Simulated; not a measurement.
# Structure relaxation of InAg2

Level of theory: DFT PBE, scalar-relativistic, plane waves, PAW. Cutoff 420 eV, Γ-centred k mesh, Gaussian smearing, no spin polarisation in the final step.

This is the end of a relaxation of cell and atoms.

```
CELL_PARAMETERS angstrom
0.00000 3.26796 3.26796
3.26796 0.00000 3.26796
3.26796 3.26796 0.00000
ATOMIC_POSITIONS crystal
In 0.00000 0.00000 0.00000
Ag 0.25000 0.25000 0.25000
Ag 0.75000 0.75000 0.75000
```

Energies over the elements count from the elements' standard structures at the same level, with no empirical corrections.

(1) What space group does it have?

(2) What is its formation energy per atom?

(3) Is it a metal?

## Answers

(1) Fm-3m (No. 225). Conventional cell: a = 6.536 Å. In has 8 Ag at 2.83 Å; Ag has 4 In at 2.83 Å and 6 Ag at 3.27 Å.

(2) 0.16 eV/atom.

(3) Yes, bands cross the Fermi level on the 12×12×12 mesh.

The final run used a 12×12×12 mesh on its 3-atom cell and 0.10 eV smearing. For metals, differences of a few meV/atom aren't resolved. The cell came from a trial start, so InAg2 may not exist in this structure.

Cost: 3 runs of about 0.69 core-minutes in all, on Arm Neoverse V2 (shared hosts).